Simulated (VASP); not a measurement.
# NaCl (Fm-3m) in VASP: notebook

Aim: see how the results for NaCl move with the level of theory and the settings. Levels: PBEsol, PBE. Tasks: elastic constants, phonons, dielectric tensor.

All numbers are computed with VASP 6.6.1; they aren't measurements. Logs are shortened: lines on timing, memory, paths and dates and some standing lists are left out, and cuts for length are marked.

**Measured values to compare with.**

From a printed reference work, textbook, for a bulk crystal of NaCl at 80 K: high-frequency dielectric constant 2.34.

The runs below are set against these values where they give the same quantity.

## 1. Starting point

It takes space group Fm-3m (No. 225, cubic). The conventional cell has a = 5.151 Å, b = 5.151 Å, c = 5.151 Å, α = 90.00°, β = 90.00°, γ = 90.00°. Na (site symmetry m-3m) is surrounded by 6 Cl at 2.58 Å. Cl (site symmetry m-3m) has 6 Na at 2.58 Å as nearest neighbours.

## 2. Elastic constants, PBEsol

Input file POSCAR:

```
NaCl
1.0
    0.0000000000      2.5755260158      2.5755260158
    2.5755260158      0.0000000000      2.5755260158
    2.5755260158      2.5755260158      0.0000000000
  Na              Cl
     1     1
Direct
     0.0000000000000000    0.0000000000000000    0.0000000000000000
     0.5000000000000000    0.5000000000000000    0.5000000000000000
```

Input file INCAR.step1:

```
  PREC = Accurate
  ENCUT = 600
  EDIFF = 1E-8
  ISMEAR = 0
  SIGMA = 0.03
  LREAL = F
  LASPH = T
  NELM = 80
  ALGO = Fast
  ISIF = 3
  LWAVE = F
  LCHARG = F
  GGA = PS
  PSTRESS = 120.0
  IBRION = 2
  NSW = 40
  EDIFFG = -0.002
```

Input file INCAR.step2:

```
  PREC = Accurate
  ENCUT = 600
  EDIFF = 1E-8
  ISMEAR = 0
  SIGMA = 0.03
  LREAL = F
  LASPH = T
  NELM = 80
  ALGO = Fast
  ISIF = 3
  LWAVE = F
  LCHARG = F
  GGA = PS
  PSTRESS = 120.0
  IBRION = 6
  NFREE = 2
  POTIM = 0.015
  NSW = 1
```

Input file KPOINTS:

```
Automatic mesh
0
Gamma
  8 8 8
```

Potentials or basis: VASP PAW PBE potentials, release 64 (Na_pv, Cl).

The run is started by

```console
$ cat potpaw_PBE.64/Na_pv/POTCAR potpaw_PBE.64/Cl/POTCAR > POTCAR
$ cp INCAR.step1 INCAR
$ mpirun -np 1 vasp_std > vasp.out
$ cp CONTCAR POSCAR
$ cp INCAR.step2 INCAR
$ mpirun -np 1 vasp_std > vasp.out
```

OUTCAR:

```text
PREC = Accurate
   ENCUT = 600
   EDIFF = 1E-8
   ISMEAR = 0
   LREAL = F
   LASPH = T
   NELM = 80
   ISIF = 3
   GGA = PS
   PSTRESS = 120.0
   IBRION = 6
   NFREE = 2
   POTIM = 0.015
   NSW = 1

 ion  position               nearest neighbor table
   1  0.000  0.000  0.000-   2 2.58   2 2.58   2 2.58   2 2.58   2 2.58   2 2.58
   2  0.500  0.500  0.500-   1 2.58   1 2.58   1 2.58   1 2.58   1 2.58   1 2.58

  LATTYP: Found a face centered cubic cell.
 ALAT       =     5.1504225719

  Lattice vectors:

 A1 = (   0.0000000000,   2.5752112860,   2.5752112860)
 A2 = (   2.5752112860,   0.0000000000,   2.5752112860)
 A3 = (   2.5752112860,   2.5752112860,   0.0000000000)

Analysis of symmetry for initial positions (statically):
=====================================================================
 Subroutine PRICEL returns:
 Original cell was already a primitive cell.

 Routine SETGRP: Setting up the symmetry group for a
 face centered cubic supercell.

 Subroutine GETGRP returns: Found 48 space group operations
 (whereof 48 operations were pure point group operations)
 out of a pool of 48 trial point group operations.

The static configuration has the point symmetry O_h .

Analysis of symmetry for dynamics (positions and initial velocities):
=====================================================================
 Subroutine PRICEL returns:
 Original cell was already a primitive cell.

 Routine SETGRP: Setting up the symmetry group for a
 face centered cubic supercell.

 Subroutine GETGRP returns: Found 48 space group operations
 (whereof 48 operations were pure point group operations)
 out of a pool of 48 trial point group operations.

The dynamic configuration has the point symmetry O_h .

 Subroutine INISYM returns: Found 48 space group operations
 (whereof 48 operations are pure point group operations),
 and found     1 'primitive' translations

----------------------------------------------------------------------------------------

                                     Primitive cell

  volume of cell :      34.1561

  direct lattice vectors                    reciprocal lattice vectors
     0.000000000  2.575211286  2.575211286    -0.194158826  0.194158826  0.194158826
     2.575211286  0.000000000  2.575211286     0.194158826 -0.194158826  0.194158826
     2.575211286  2.575211286  0.000000000     0.194158826  0.194158826 -0.194158826

  length of vectors
     3.641898727  3.641898727  3.641898727     0.336292951  0.336292951  0.336292951

  position of ions in fractional coordinates (direct lattice)
     0.000000000  0.000000000  0.000000000
     0.500000000  0.500000000  0.500000000

  ion indices of the primitive-cell ions
   primitive index   ion index
                 1           1
                 2           2

----------------------------------------------------------------------------------------

 KPOINTS: Automatic mesh

Automatic generation of k-mesh.
 Grid dimensions read from file:
 generate k-points for:    8    8    8

 Generating k-lattice:

  Cartesian coordinates                     Fractional coordinates (reciprocal lattice)
    -0.024269853  0.024269853  0.024269853     0.125000000  0.000000000  0.000000000
     0.024269853 -0.024269853  0.024269853     0.000000000  0.125000000  0.000000000
     0.024269853  0.024269853 -0.024269853     0.000000000  0.000000000  0.125000000

[... 109 lines left out ...]

------------------------ aborting loop because EDIFF is reached ----------------------------------------

  FORCE on cell =-STRESS in cart. coord.  units (eV):
  Direction    XX          YY          ZZ          XY          YZ          ZX
  --------------------------------------------------------------------------------------
  -------------------------------------------------------------------------------------
  Total        2.5591729      2.5591729      2.5591729      0.0000000      0.0000000      0.0000000
  in kB      120.0443214    120.0443214    120.0443214      0.0000000      0.0000000      0.0000000
  external PRESSURE =       0.0443214 kB  Pullay stress =     120.0000000 kB
[... 97 lines left out ...]
  energy  without entropy=       -6.6641892603  energy(sigma->0) =       -6.66418926

  enthalpy is  TOTEN    =        -4.1443346090 eV   P V=        2.5198546513

[... ionic steps 4 to 14 ...]

--------------------------------------- Ionic step       15  -------------------------------------------

 number of electron      13.9999998 magnetization

------------------------ aborting loop because EDIFF is reached ----------------------------------------
[... 71 lines left out ...]
--------------------------------------- Ionic step       17  -------------------------------------------

 number of electron      13.9999993 magnetization

 Free energy of the ion-electron system (eV)
  ---------------------------------------------------
  ext. energy  EPLUGINS =         0.00000000
  ---------------------------------------------------
  free energy    TOTEN  =        -6.70645284 eV

  energy without entropy =       -6.70645284  energy(sigma->0) =       -6.70645284

 E-fermi :   1.3094     XC(G=0):  -9.5923

 val. band max:        1.1248592778   @ k =   0.0000   0.0000   0.0000
 cond. band min:       7.2908548046   @ k =   0.0000   0.0000   0.0000
 fundamental gap:      6.1659955268
 Fermi energy:         1.3094096682

 k-point     1 :       0.0000    0.0000    0.0000
  band No.  band energies     occupation
      1     -19.1962      2.00000
      2     -19.1961      2.00000
      3     -19.1961      2.00000
      4     -12.3386      2.00000
      5       1.1248      2.00000
      6       1.1249      2.00000
      7       1.1249      2.00000
      8       7.2909      0.00000
      9      12.2507      0.00000
     10      12.2507      0.00000
     11      12.2507      0.00000
[... 309 lines left out ...]
 k-point    24 :      -0.3750    0.2500    0.1250
  band No.  band energies     occupation
      1     -19.2815      2.00000
      2     -19.2222      2.00000
      3     -19.2094      2.00000
      4     -11.5255      2.00000
      5      -1.4537      2.00000
      6      -0.1258      2.00000
      7       0.4283      2.00000
      8       9.8932      0.00000
      9      11.3473      0.00000
     10      12.6346      0.00000
     11      13.6909      0.00000

 [... further k-points ...]

------------------------ aborting loop because EDIFF is reached ----------------------------------------

  FORCE on cell =-STRESS in cart. coord.  units (eV):
  Direction    XX          YY          ZZ          XY          YZ          ZX
  --------------------------------------------------------------------------------------
  -------------------------------------------------------------------------------------
  Total        2.5642852      2.5584027      2.5584027      0.0000000      0.0000000     -0.0000000
  in kB      120.2841268    120.0081903    120.0081903      0.0000000      0.0000000     -0.0000000
  external PRESSURE =       0.1001691 kB  Pullay stress =     120.0000000 kB
[... 21 lines left out ...]
  energy  without entropy=       -6.7064528385  energy(sigma->0) =       -6.70645284

  enthalpy is  TOTEN    =        -4.1482247662 eV   P V=        2.5582280724

 INTERNAL STRAIN TENSORS FROM STRAINED CELLS
 ============================================

 INTERNAL STRAIN TENSOR FOR ION    1 for displacements in x,y,z  (eV/Angst):
          X           Y           Z          XY          YZ          ZX
  --------------------------------------------------------------------------------
  x     0.00000     0.00000    -0.00000     0.00000     0.00000     0.00000
  y     0.00000     0.00000     0.00000    -0.00000     0.00000     0.00000
  z    -0.00000    -0.00000    -0.00000     0.00000     0.00000    -0.00000

 INTERNAL STRAIN TENSORS FROM DISPLACED ATOMS
 ============================================

 INTERNAL STRAIN TENSOR FOR ION    1 for displacements in x,y,z  (eV/Angst):
          X           Y           Z          XY          YZ          ZX
  --------------------------------------------------------------------------------
  x     0.00000     0.00000     0.00000     0.00000     0.00000     0.00000
  y     0.00000     0.00000     0.00000     0.00000     0.00000     0.00000
  z     0.00000     0.00000     0.00000     0.00000     0.00000     0.00000

 INTERNAL STRAIN TENSOR FOR ION    2 for displacements in x,y,z  (eV/Angst):
          X           Y           Z          XY          YZ          ZX
  --------------------------------------------------------------------------------
  x     0.00000     0.00000     0.00000     0.00000     0.00000     0.00000
  y     0.00000     0.00000     0.00000     0.00000     0.00000     0.00000
  z     0.00000     0.00000     0.00000     0.00000     0.00000     0.00000

 Eigenvectors and eigenvalues of the dynamical matrix
 ----------------------------------------------------

   1 f  =    8.541361 THz    53.666951 2PiTHz  284.909122 cm-1    35.324213 meV
             X         Y         Z           dx          dy          dz
      0.000000  0.000000  0.000000     0.778321   -0.000000    0.000000
      2.575211  2.575211  2.575211    -0.627866    0.000000    0.000000
[... 21 lines left out ...]
   6 f/i=    0.007350 THz     0.046185 2PiTHz    0.245186 cm-1     0.030399 meV
             X         Y         Z           dx          dy          dz
      0.000000  0.000000  0.000000    -0.539070    0.321899    0.000000
      2.575211  2.575211  2.575211    -0.668248    0.399036    0.000000

--------------------------------------------------------------------------------------------------------

 ELASTIC MODULI CONTR FROM IONIC RELAXATION (kBar)
 Direction    XX          YY          ZZ          XY          YZ          ZX
 --------------------------------------------------------------------------------
 XX           0.0000      0.0000      0.0000      0.0000      0.0000      0.0000
 YY           0.0000      0.0000      0.0000      0.0000      0.0000      0.0000
 ZZ           0.0000      0.0000      0.0000      0.0000      0.0000      0.0000
 XY           0.0000      0.0000      0.0000      0.0000      0.0000      0.0000
 YZ           0.0000      0.0000      0.0000      0.0000      0.0000      0.0000
 ZX           0.0000      0.0000      0.0000      0.0000      0.0000      0.0000
 --------------------------------------------------------------------------------

 TOTAL ELASTIC MODULI (kBar)
 Direction    XX          YY          ZZ          XY          YZ          ZX
 --------------------------------------------------------------------------------
 XX        1604.2462    155.3017    155.3017     -0.0000     -0.0000      0.0000
 YY         155.3017   1604.2462    155.3017     -0.0000      0.0000      0.0000
 ZZ         155.3017    155.3017   1604.2462     -0.0000     -0.0000      0.0000
 XY          -0.0000     -0.0000     -0.0000    119.3972      0.0000     -0.0000
 YZ          -0.0000      0.0000     -0.0000      0.0000    119.3972     -0.0000
 ZX           0.0000      0.0000      0.0000     -0.0000     -0.0000    119.3972
 --------------------------------------------------------------------------------
```

Run time: 4.8 min. Hardware: 1 thread of Intel Xeon 6975P-C (Granite Rapids), shared host; peak memory 0.25 GiB.

Results:

| Item | Value |
| --- | --- |
| Elastic constants C11, C12, C44 | 172, 28, 12 GPa |
| Voigt bulk modulus | 76 GPa |
| Highest phonon frequency at Γ, LO-TO splitting left out | 285 cm⁻¹ |

Step by step:
```tsv
step	energy change (eV)	largest force (eV/Å)	pressure (GPa)	volume (Å³)
1	0.0000	0.0000	11.98	34.17
2	0.0009	0.0000	12.01	34.16
```

Phonon frequencies in cm⁻¹ (negative: imaginary):
| q point | frequencies |
| --- | --- |
| (0.000, 0.000, 0.000) | 0 0 0 285 285 285 |

Elastic tensor in Voigt notation (GPa, in the Cartesian axes of the cell as first typed):
```
172  28  28   0   0   0
 28 172  28   0   0   0
 28  28 172   0   0   0
  0   0   0  12   0   0
  0   0   0   0  12   0
  0   0   0   0   0  12
```

Clamped-ion elastic tensor (GPa):
```
172  28  28   0   0   0
 28 172  28   0   0   0
 28  28 172   0   0   0
  0   0   0  12   0   0
  0   0   0   0  12   0
  0   0   0   0   0  12
```

Note on the elastic constants: the cell is under a pressure of 12.0 GPa, the mean of the first three numbers on OUTCAR's first "in kB" line. With IBRION = 6, VASP's tables follow a convention in which the nine constants of the upper-left block (C11, C12, …, C33) lack the cell's pressure, while stability, moduli and sound speeds follow from the slopes of stress against strain, which include it. So 12.0 GPa was added to those nine, and the others, such as C44, are unchanged. That makes C11 172 GPa in place of 160, and the Voigt bulk modulus 76 GPa in place of 64. The table in the OUTCAR excerpt is as VASP printed it.

Caveat: the PAW data sets were made with another functional, which shifts forces and pressure a little.

## 3. Elastic constants, PBEsol

This run uses another cell than the first one, of 22.04 Å³/atom, 1.290 times its volume.

Input file POSCAR:

```
NaCl
1.0
    0.0000000000      2.8038634491      2.8038634491
    2.8038634491      0.0000000000      2.8038634491
    2.8038634491      2.8038634491     -0.0000000000
  Na              Cl
     1     1
Direct
     1.0000000000000000    0.0000000000000000    0.0000000000000000
     0.5000000000000000    0.5000000000000000    0.5000000000000000
```

Input file INCAR.step1:

```
  ALGO = Normal
  EDIFF = 1E-8
  EDIFFG = -0.002
  ENCUT = 600
  GGA = PS
  IBRION = 2
  ISIF = 3
  ISMEAR = 0
  LASPH = True
  LCHARG = False
  LREAL = False
  LWAVE = False
  NELM = 80
  NSW = 40
  PREC = Accurate
  SIGMA = 0.03
```

Input file INCAR.step2:

```
  ALGO = Normal
  EDIFF = 1E-8
  ENCUT = 600
  GGA = PS
  IBRION = 6
  ISIF = 3
  ISMEAR = 0
  LASPH = True
  LCHARG = False
  LREAL = False
  LWAVE = False
  NELM = 80
  NFREE = 2
  NSW = 1
  POTIM = 0.015
  PREC = Accurate
  SIGMA = 0.03
```

Input file KPOINTS:

```
k-points
0
Gamma
  8 8 8
```

Potentials or basis: VASP PAW PBE potentials, release 64 (Na_pv, Cl).

The run is started by

```console
$ cat potpaw_PBE.64/Na_pv/POTCAR potpaw_PBE.64/Cl/POTCAR > POTCAR
$ cp INCAR.step1 INCAR
$ mpirun -np 1 vasp_std > vasp.out
$ cp CONTCAR POSCAR
$ cp INCAR.step2 INCAR
$ mpirun -np 1 vasp_std > vasp.out
```

Wall time 8.9 min (1 thread of AMD EPYC 7R13 (Zen 3), shared host); peak memory 0.25 GiB.

Results (log left out):

```
Relaxed volume                                          : 22.03 Å³/atom
Relaxed cell                                            : a = 3.964 Å, b = 3.964 Å, c = 3.964 Å, α = 60.00°, β = 60.00°, γ = 60.00°
Space group after relaxing (to 0.05 Å)                  : Fm-3m (No. 225)
Elastic constants C11, C12, C44                         : 55, 11, 12 GPa
Voigt bulk modulus                                      : 26 GPa
Highest phonon frequency at Γ, LO-TO splitting left out : 168 cm⁻¹
```

Final structure:
```cif
data_structure
_symmetry_space_group_name_H-M 'P 1'
_symmetry_Int_Tables_number 1
_cell_length_a 3.9644
_cell_length_b 3.9644
_cell_length_c 3.9644
_cell_angle_alpha 60.000
_cell_angle_beta 60.000
_cell_angle_gamma 60.000
_cell_volume 44.06
loop_
_atom_site_label
_atom_site_type_symbol
_atom_site_fract_x
_atom_site_fract_y
_atom_site_fract_z
_atom_site_occupancy
Na1 Na 0.00000 0.00000 0.00000 1
Cl1 Cl 0.50000 0.50000 0.50000 1
```

Phonon frequencies in cm⁻¹ (negative: imaginary):
```tsv
q point	frequencies
(0.000, 0.000, 0.000)	0 0 0 168 168 168
```

Elastic tensor in Voigt notation (GPa, in the Cartesian axes of the cell as first typed):
```
55 11 11  0  0  0
11 55 11  0  0  0
11 11 55  0  0  0
 0  0  0 12  0  0
 0  0  0  0 12  0
 0  0  0  0  0 12
```

Clamped-ion elastic tensor (GPa):
```
55 11 11  0  0  0
11 55 11  0  0  0
11 11 55  0  0  0
 0  0  0 12  0  0
 0  0  0  0 12  0
 0  0  0  0  0 12
```

Caveat: the PAW data sets were made with another functional, which shifts forces and pressure a little.

[end of part 1 of 3]
